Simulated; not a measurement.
A run on AlP in the 4H polytype structure left the output below. The starting cell comes from a relaxation with PBE.

The cell given to it:
```
CELL_PARAMETERS angstrom
3.89085 0.00000 0.00000
-1.94542 3.36957 0.00000
0.00000 0.00000 12.73890
ATOMIC_POSITIONS crystal
Al 0.00000 0.00000 0.99999
Al 0.33333 0.66667 0.25001
Al 0.00000 0.00000 0.49999
Al 0.66667 0.33333 0.75001
P 0.00000 0.00000 0.18719
P 0.33333 0.66667 0.43781
P 0.00000 0.00000 0.68719
P 0.66667 0.33333 0.93781
```

Abridged output:
```
Crystal: 8 atoms, lattice volume = 167.013 Å³
Basis set: ecut = 500 eV, 4193 PW (Γ)
Bands: 24, of which v1, the nominal top of the filled ones, is band 16 counted from 1 (15 counted from 0)
Symmetry: 12 space group operations
Space group: P63mc (ITA 186)
k-points: 38 of 288
preconditioner: auto → Resta (q_TF=auto, 2.072 Å⁻¹)  ε∞=4.3  [insulator: Δε(μ)=2.204 eV  σ=0.020 eV  ℏωp=16.3 eV]
relax step 1: F+E_penalty+E_count = -5204.24022663 eV  max|allowed force component| = 6.019e-3 eV/Å  Δτ_max = 0.0000 Å  P = -1.366 GPa  Ω = 167.013 Å³
relax step 2: F+E_penalty+E_count = -5204.25128812 eV  max|allowed force component| = 2.779e-3 eV/Å  Δτ_max = 0.0007 Å  P = -0.214 GPa  Ω = 164.821 Å³
relax step 3: F+E_penalty+E_count = -5204.25158015 eV  max|allowed force component| = 6.415e-4 eV/Å  Δτ_max = 0.0003 Å  P = +0.006 GPa  Ω = 164.418 Å³
relax step 4: F+E_penalty+E_count = -5204.25140013 eV  max|allowed force component| = 6.338e-4 eV/Å  Δτ_max = 0.0000 Å  P = +0.006 GPa  Ω = 164.418 Å³  (SCF on a basis re-selected at this cell)
Free energy (F): -5204.251400 eV
Fermi energy:    5.955480 eV
--- Per-component energies (eV) ---
  E_band       = 6.825147
  E_kinetic    = 375.735701
  E_local      = -330.438954
  E_nonlocal   = 173.224139
  E_hartree    = 102.040229
  E_xc         = -382.603439
  E_vxc        = -386.662527
  E_paw        = -4196.267090
  E_vpaw       = -45.421587
  E_vtau       = 16.307929
  E_ewald      = -945.338184
  E_core_change = -0.603801
--- Stress (GPa, compression-positive) ---
        0.000225       0.000000       0.000000
        0.000000       0.000225       0.000000
        0.000000       0.000000       0.019015
  P = ⅓ Tr σ = 0.0065 GPa (0.065 kbar)
--- Relaxed structure (3 steps of the walk, 3 accepted, 1 SCFs on fresh bases) ---
  F+E_penalty+E_count = -5204.25140013 eV   max|allowed force component| = 6.338e-4 eV/Å
  cell:  # Å, volume = 164.4181 Å³
    - [3.870107, 0.000000, 0.000000]
    - [-1.935053, 3.351611, 0.000000]
    - [0.000000, 0.000000, 12.675735]
  atoms:
    - { symbol: Al, position: [0.000000, 0.000000, 0.000028] }
    - { symbol: Al, position: [0.333333, 0.666667, 0.250025] }
    - { symbol: Al, position: [0.000000, 0.000000, 0.500028] }
    - { symbol: Al, position: [0.666667, 0.333333, 0.750025] }
    - { symbol: P, position: [0.000000, 0.000000, 0.187160] }
    - { symbol: P, position: [0.333333, 0.666667, 0.437788] }
    - { symbol: P, position: [0.000000, 0.000000, 0.687160] }
    - { symbol: P, position: [0.666667, 0.333333, 0.937788] }
```

**Question.** Reconstruct the input.

**Answer.**
```yaml
crystal:
  # lattice and atoms as above
kpoints:
  mp_grid: { grid: [12, 12, 2] }
hamiltonian:
  xc: r2scan
scf:
  occupations: { method: fermi_dirac, width: 0.02 }
relax:
  f_tol: 0.005
  cell: {}
```
The term E_vtau belongs to a meta-GGA, which reads the kinetic-energy density. The relax steps with a changing cell volume need the relax block with cell. Close relatives of this functional can't be ruled out from these lines alone. Keys that only write grids to files are left aside. Keys that aren't typed take their defaults; thresholds and the kind of smearing can't be read off these lines.

Run as `dft run input.yaml --threads 2 --pin off --max-ram 29491MiB --backend cpu --events-out ev --progress --plain --runs-dir out`. It took 34 s on 2 threads of AMD EPYC 7R13 Processor (Zen 3), with other jobs on the host; peak host memory 0.95 GiB.

Simulation only: spin-unpolarised, and no claim that this is the phase found in nature.
